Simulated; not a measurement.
The calculation used DFT PBE, scalar-relativistic, plane waves, PAW. All cells share a 420 eV cutoff and Γ-centred k meshes spaced at most about 0.3 Å⁻¹ (about 0.25 or finer for metals, 2π included). No spin polarisation.

Temperature and zero-point effects are left out.

Question: Order these relaxed structures of Ta₂Ru₃ by energy, lowest first, with the energy over the lowest of them.
A.

```xyz
10
Lattice="2.7978 0.0000 0.0000 -1.3989 2.4229 0.0000 0.0000 0.0000 23.1069" Properties=species:S:1:pos:R:3 pbc="T T T"
Ta    0.0000    0.0000    0.0000
Ta    0.0000    1.6153    2.6294
Ta    0.0000    1.6153   11.5535
Ta    0.0000    1.6153   20.4775
Ru    0.0000    0.0000    5.0045
Ru    0.0000    0.0000    9.1861
Ru    0.0000    0.0000   13.9208
Ru    0.0000    0.0000   18.1024
Ru    0.0000    1.6153    7.0981
Ru    0.0000    1.6153   16.0088
```

B.

```xyz
5
Lattice="1.4015 0.8092 11.5406 -1.4015 0.8092 11.5406 0.0000 -1.6183 11.5406" Properties=species:S:1:pos:R:3 pbc="T T T"
Ta    0.0000    0.0000    7.0760
Ta    0.0000    0.0000   27.5460
Ru    0.0000    0.0000   13.6860
Ru    0.0000    0.0000    0.0000
Ru    0.0000    0.0000   20.9360
```

C.

```xyz
10
Lattice="2.7983 0.0000 0.0000 -1.3992 2.4234 0.0000 0.0000 0.0000 23.1152" Properties=species:S:1:pos:R:3 pbc="T T T"
Ta    0.0000    1.6156    7.6067
Ta    0.0000    1.6156   12.8754
Ta    1.3992    0.8078   10.2398
Ta    1.3992    0.8078   15.5085
Ru    0.0000    1.6156   22.0559
Ru    0.0000    1.6156    3.1613
Ru    0.0000    1.6156   17.8508
Ru    1.3992    0.8078    1.0593
Ru    1.3992    0.8078    5.2644
Ru    1.3992    0.8078   19.9539
```

Answer: A (0 meV/atom), C (28 meV/atom), B (64 meV/atom). Forms: A P-6m2; C P-3m1; B R-3m. Counting all near atoms (those within 1.25 times the shortest distance at each site; a plus sign parts nearer from farther groups; a slash parts the counts of unlike sites): A has Ta 12/6+6, Ru 12; C has Ta 12/6+6, Ru 12; B has Ta 12, Ru 12. All come from invented guesses. Even the lowest of the cells shown lies +0.10 eV/atom against the elements.

For metals, differences of a few meV/atom aren't resolved. Spin–orbit coupling, which can matter for Ta, is left out. Cells relaxed within their symmetry can be saddle points. Some types were kept out of the candidates beforehand, so the set may lack a known form.
